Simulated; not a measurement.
Theory: DFT PBE, scalar-relativistic, plane waves, PAW. All cells share a 420 eV cutoff and Γ-centred k meshes spaced at most about 0.3 Å⁻¹ (about 0.25 or finer for metals, 2π included). Spin is collinear.

These are static total energies at zero pressure.

Question: Order these relaxed structures of ScF₅ by energy, lowest first, with the energy over the lowest of them.
1. (parallel moments up to 0.5 μB) Space group F-43m (No. 216), cubic, a = 6.190 Å. Around Sc lie 16 F at 2.56–2.68 Å; around F on a site of symmetry -43m lie 12 F at 2.57 Å and 4 Sc at 2.68 Å; F on a site of symmetry 3m has 6 F at 2.17–2.21 Å, 3 Sc at 2.56 Å and 3 F at 2.57 Å.
2. (parallel moments up to 0.4 μB) Space group P6/mmm (No. 191), hexagonal, a = 4.503 Å, c = 6.064 Å. Sc is surrounded by 2 F at 1.91 Å and 6 F at 2.25 Å; F on a site of symmetry 6mm is surrounded by 1 Sc at 1.91 Å, 1 F at 2.24 Å and 6 F at 2.96 Å; around F on a site of symmetry mmm lie 4 F at 2.25 Å, 2 Sc at 2.25 Å and 4 F at 2.96 Å.
3. (parallel moments up to 0.2 μB) Space group P6/mmm (No. 191), hexagonal, a = 3.971 Å, c = 4.935 Å. Sc has 6 F at 2.29 Å; around F on a site of symmetry -6m2 lie 3 Sc at 2.29 Å, 3 F at 2.29 Å and 6 F at 2.72 Å; around F on a site of symmetry mmm lie 4 F at 1.99 Å and 4 F at 2.72 Å (long contacts).
4. (parallel moments up to 0.9 μB) Space group P-62m (No. 189), hexagonal, a = 5.993 Å, c = 2.983 Å. Sc has 6 F at 2.07 Å, 2 Sc at 2.98 Å and 6 F at 3.46 Å; F on a site of symmetry m2m has 2 Sc at 2.07 Å, 2 F at 2.47 Å and 4 F at 2.77 Å; F on a site of symmetry -6 has 6 F at 2.77 Å, 2 F at 2.98 Å, 3 F at 3.46 Å and 3 Sc at 3.46 Å (long contacts).
5. (parallel moments up to 0.4 μB) Space group P4/mmm (No. 123), tetragonal, a = 4.119 Å, c = 5.067 Å. Around Sc lie 4 F at 2.06 Å, 4 F at 2.91 Å and 8 F at 3.26 Å; F on a site of symmetry mmm is surrounded by 2 F at 2.06 Å, 2 Sc at 2.06 Å and 2 F at 2.53 Å; F on a second site of symmetry mmm is surrounded by 2 F at 2.53 Å, 4 F at 2.91 Å, 4 F at 3.26 Å and 4 Sc at 3.26 Å (long contacts); around F on a site of symmetry 4/mmm lie 4 F at 2.06 Å, 4 Sc at 2.91 Å and 8 F at 3.26 Å.

Answer: 2 (0 meV/atom), 4 (138 meV/atom), 3 (505 meV/atom), 5 (553 meV/atom), 1 (571 meV/atom). Counting F atoms around Sc (those within 1.25 times the shortest such distance or 1.15 times the sum of covalent radii; a plus sign parts nearer from farther groups): cell 2 has Sc 2+6; cell 4 has Sc 6; cell 3 has Sc 6; cell 5 has Sc 4; cell 1 has Sc 16. All come from invented guesses.

For metals, differences of a few meV/atom aren't resolved. No dispersion correction is applied, so the spacing and binding between layers, chains or molecules are poorly described (P6/mmm at 17.7 Å³/atom, P-62m, P6/mmm at 11.2 Å³/atom, P4/mmm), and this can change margins and order among such cells. Another magnetic order may lie lower. Cells relaxed within their symmetry can be saddle points. Some types were kept out of the candidates beforehand, so the set may lack a known form.
